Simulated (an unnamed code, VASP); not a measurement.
# PbF2 (1T-PbF2, 1 layer) in two plane-wave programs, part 2 of 2

Aim: how closely do two programs agree when they are given the same cell, functional and k mesh? The structure shown is the end of the unnamed-code relaxation below.

VASP 6.6.1 and the unnamed code.

So far: Set-up; the unnamed code: relaxation, PBE.

### 3. VASP: single point, PBE

Level of this step: PBE; plane waves and PAW (F, Pb_d) (VASP).

The same cell, functional, mesh and smearing now go to VASP, with its own data sets.

Lines of VASP's logs that name or quote its potential files are left out.

The input, INCAR:

```
SYSTEM = PbF2
PREC = Accurate
ENCUT = 600
EDIFF = 1E-06
NELM = 120
ISMEAR = -1
SIGMA = 0.05
LREAL = .FALSE.
ALGO = Normal
GGA = PE
NBANDS = 20
LORBIT = 11
LWAVE = .FALSE.
LCHARG = .FALSE.
ISIF = 2
LDIPOL = .TRUE.
IDIPOL = 3
DIPOL = 0.5 0.5 0.5
LVHAR = .TRUE.
LASPH = .TRUE.
GGA_COMPAT = .FALSE.
EFERMI = MIDGAP
NELMDL = -8
```

The input, POSCAR:

```
PbF2
1.0
    3.9843406047      0.0000000000      0.0000000000
   -1.9921703023      3.4505401810      0.0000000000
    0.0000000000      0.0000000000     19.3573446259
F Pb
2 1
Direct
    0.6666666667      0.3333333333      0.4485375452
    0.3333333333      0.6666666667      0.5514624548
    0.0000000000      0.0000000000      0.5000000000
```

The input, KPOINTS:

```
Automatic mesh
0
Gamma
12 12 1
0 0 0
```

PAW data sets: F and Pb_d (PBE family, release 64).

On the command line:

```console
> mpirun -np 1 vasp_std
```

Numbers of over 12 decimals in the logs are rounded to 6 here.

The program printed:

```text
[banner, memory and clock lines left out]
running    1 mpi-ranks, on    1 nodes
 distrk:  each k-point on    1 cores,    1 groups
 distr:  one band on    1 cores,    1 groups

 POSCAR found type information on POSCAR F Pb
 POSCAR found :  2 types and       3 ions
 LDA part: xc-table for (Slater+PW92), standard interpolation
 POSCAR, INCAR and KPOINTS ok, starting setup
 FFT: planning ... GRIDC
 FFT: planning ... GRID_SOFT
 FFT: planning ... GRID
 WAVECAR not read
 entering main loop
       N       E                     dE             d eps       ncg     rms          rms(c)
DAV:   1     0.313886161971E+03    0.31389E+03   -0.12315E+04   776   0.121E+03
DAV:   2     0.270935686982E+02   -0.28679E+03   -0.27705E+03  1056   0.315E+02
DAV:   3    -0.149580327454E+02   -0.42052E+02   -0.41876E+02   916   0.145E+02
DAV:   4    -0.162329679375E+02   -0.12749E+01   -0.12733E+01  1040   0.371E+01
DAV:   5    -0.162517983022E+02   -0.18830E-01   -0.18823E-01   868   0.313E+00
DAV:   6    -0.162527511357E+02   -0.95283E-03   -0.95283E-03  1072   0.716E-01
DAV:   7    -0.162527721506E+02   -0.21015E-04   -0.21015E-04   904   0.728E-02
DAV:   8    -0.162527729956E+02   -0.84506E-06   -0.84501E-06   684   0.148E-02    0.838E+00
DAV:   9    -0.140012811441E+02    0.22515E+01   -0.11683E+01  1072   0.258E+01    0.302E+00
DAV:  10    -0.139724399558E+02    0.28841E-01   -0.51346E-01   784   0.431E+00    0.185E+00
DAV:  11    -0.139404964092E+02    0.31944E-01   -0.16422E-01   820   0.440E+00    0.516E-01
DAV:  12    -0.139374168986E+02    0.30795E-02   -0.25856E-02  1016   0.119E+00    0.127E-01
DAV:  13    -0.139384458176E+02   -0.10289E-02   -0.16161E-03   812   0.306E-01    0.414E-02
DAV:  14    -0.139383688330E+02    0.76985E-04   -0.18003E-04   936   0.106E-01    0.159E-02
DAV:  15    -0.139384962987E+02   -0.12747E-03   -0.77053E-05   840   0.518E-02    0.728E-03
DAV:  16    -0.139386768615E+02   -0.18056E-03   -0.22816E-05   888   0.250E-02    0.764E-03
DAV:  17    -0.139388974116E+02   -0.22055E-03   -0.28735E-05   888   0.246E-02    0.195E-03
DAV:  18    -0.139389453651E+02   -0.47953E-04   -0.19021E-06   780   0.682E-03    0.129E-03
DAV:  19    -0.139389813052E+02   -0.35940E-04   -0.19461E-06   684   0.567E-03    0.677E-04
DAV:  20    -0.139389943769E+02   -0.13072E-04   -0.72828E-07   700   0.375E-03    0.643E-04
DAV:  21    -0.139389978523E+02   -0.34753E-05   -0.54892E-08   784   0.192E-03    0.191E-04
DAV:  22    -0.139390019868E+02   -0.41346E-05   -0.86355E-08   748   0.143E-03    0.298E-04
DAV:  23    -0.139390038916E+02   -0.19048E-05   -0.41390E-08   764   0.128E-03    0.169E-04
DAV:  24    -0.139390041518E+02   -0.26023E-06   -0.63334E-09   640   0.499E-04
   1 F= -.13939004E+02 E0= -.13939004E+02  d E =-.255391E-15
```

Hardware: 1 MPI rank of Intel Xeon Platinum 8488C (Sapphire Rapids), shared host.

OUTCAR, selected parts (step 3):

```text
ion  position               nearest neighbor table
   1  0.667  0.333  0.449-   3 2.51   3 2.51   3 2.51
   2  0.333  0.667  0.551-   3 2.51   3 2.51   3 2.51
   3  0.000  0.000  0.500-   1 2.51   2 2.51   2 2.51   1 2.51   1 2.51   2 2.51

  LATTYP: Found a hexagonal cell.
 ALAT       =     3.9843406047
 C/A-ratio  =     4.8583558853

 Subroutine GETGRP returns: Found 12 space group operations
 (whereof 12 operations were pure point group operations)

The static configuration has the point symmetry D_3d.

 Found     19 irreducible k-points:

   k-points           NKPTS =     19   k-points in BZ     NKDIM =     19   number of bands    NBANDS=     20

   dimension x,y,z NGX =    32 NGY =   32 NGZ =  160
   dimension x,y,z NGXF=    64 NGYF=   64 NGZF=  320

   ENCUT  =  600.0 eV  44.10 Ry    6.64 a.u.   7.96  7.96 38.66*2*pi/ulx,y,z

   NELECT =      28.0000    total number of electrons

 k-points in reciprocal lattice and weights: Automatic mesh
   0.00000000  0.00000000  0.00000000       0.007
   0.08333333  0.00000000  0.00000000       0.042
   0.16666667  0.00000000  0.00000000       0.042
   0.25000000  0.00000000  0.00000000       0.042
   0.33333333  0.00000000  0.00000000       0.042
   0.41666667  0.00000000  0.00000000       0.042
   0.50000000  0.00000000  0.00000000       0.021
   0.08333333  0.08333333  0.00000000       0.042
   0.16666667  0.08333333  0.00000000       0.083
[...]
0.33333333  0.25000000  0.00000000       0.083
   0.33333333  0.33333333  0.00000000       0.014

 dipolmoment           0.000000      0.000000     -0.000000 electrons x Angstroem

 average (electrostatic) potential at core
       1 -82.3460       2 -82.3460       3-100.5849

 E-fermi :  -3.4822

 k-point     1 :       0.0000    0.0000    0.0000
  band No.  band energies     occupation
    ...
     10      -7.5276      2.00000
     11      -7.3676      2.00000
     12      -7.3676      2.00000
     13      -7.0255      2.00000
     14      -6.5897      2.00000
     15      -1.7504      0.00000
     16       1.3609      0.00000
     17       1.8901      0.00000
     18       2.1253      0.00000
     19       2.3063      0.00000
    ...

 k-point     2 :       0.0833    0.0000    0.0000
  band No.  band energies     occupation
    ...
     10      -7.6278      2.00000
     11      -7.3427      2.00000
     12      -7.2987      2.00000
     13      -6.9932      2.00000
     14      -6.5031      2.00000
     15      -1.6513      0.00000
     16       1.3428      0.00000
     17       1.9751      0.00000
     18       1.9948      0.00000
     19       2.3318      0.00000
    ...

 k-point     3 :       0.1667    0.0000    0.0000
  band No.  band energies     occupation
    ...
     10      -7.7984      2.00000
     11      -7.3027      2.00000
     12      -7.2122      2.00000
     13      -6.9469      2.00000
     14      -6.2688      2.00000
     15      -1.3824      0.00000
     16       1.0417      0.00000
     17       1.9670      0.00000
     18       2.2278      0.00000
     19       2.4342      0.00000
    ...

  Total       -0.0470127     -0.0470127     -0.0957750     -0.0000000      0.0000000      0.0000000
  in kB       -0.2830328     -0.2830328     -0.5765984     -0.0000000      0.0000000      0.0000000
  external PRESSURE =      -0.3808880 kB  Pullay stress =       0.0000000 kB

  energy-cutoff  :      600.00
  volume of cell :      266.13
      direct lattice vectors                 reciprocal lattice vectors
     3.984340605  0.000000000  0.000000000     0.250982559  0.144904848  0.000000000
    -1.992170302  3.450540181  0.000000000     0.000000000  0.289809696  0.000000000
     0.000000000  0.000000000 19.357344626     0.000000000  0.000000000  0.051659978

 POSITION                                       TOTAL-FORCE (eV/Angst)
 -----------------------------------------------------------------------------------
      1.99217      1.15018      8.68250         0.000000      0.000000     -0.004261
     -0.00000      2.30036     10.67485        -0.000000     -0.000000      0.004261
      0.00000      0.00000      9.67867        -0.000000      0.000000      0.000000
 -----------------------------------------------------------------------------------
    total drift:                                0.000000      0.000000     -0.000000

  FREE ENERGIE OF THE ION-ELECTRON SYSTEM (eV)
  ---------------------------------------------------
  free  energy   TOTEN  =       -13.9390041518 eV

  energy  without entropy=      -13.9390041518  energy(sigma->0) =      -13.93900415

 vacuum level on the upper side and lower side of the slab         1.782         1.782

 total charge
# of ion       s       p       d       tot
------------------------------------------
    1        1.737   4.316   0.000   6.053
    2        1.737   4.316   0.000   6.053
    3        1.540   0.295   9.868  11.703
--------------------------------------------------
tot          5.014   8.927   9.868  23.809

[... 3 further parts left out ...]
```

### 4. Side by side

Known differences besides the potentials themselves: the cutoff is 420 eV in the unnamed code and 600 eV in VASP; the unnamed code's pressure holds a Pulay correction, VASP's none. Total energies have different zeros and are not compared.

Both answers:

```csv
quantity,unnamed code,VASP,difference
pressure (GPa),0.01,-0.04,+0.05
gap on the k mesh (eV),3.462,3.464,-0.002
```

The largest component of a force difference here is 3 meV/Å. A gap on the mesh is an upper bound, since the band edges may lie between its points; neither run holds spin-orbit coupling, which can move the band edges of a compound of Pb. Where the cell holds vacuum, a pressure given here is an average over it and none of the material.

### 5. Results

```
difference in gap on the k mesh (single point, PBE) : -0.0015 eV
```

What this shows: The difference in gap on the k mesh is -0.0015 eV (single point, PBE), within the 0.08 eV picked in this series as the mark of a large difference. Such differences can come from data sets, numerical settings and the points named under the comparisons, not from the functional's error against experiment.

[Lines on the potential files, build, host, timing and source positions are cut from VASP's logs without a mark.]

[Logs are printed without paths, hosts, clocks, repeated set-up lines and the standing remarks that a program may print on its own settings, such as how far it seeks lower states.]

[Hosts, paths, dates, database ids (printed as entryN), source tags and the programs' standing remarks are cut or masked in the printed files.]

[VASP runs that did not converge can be left out without a line of their own.]
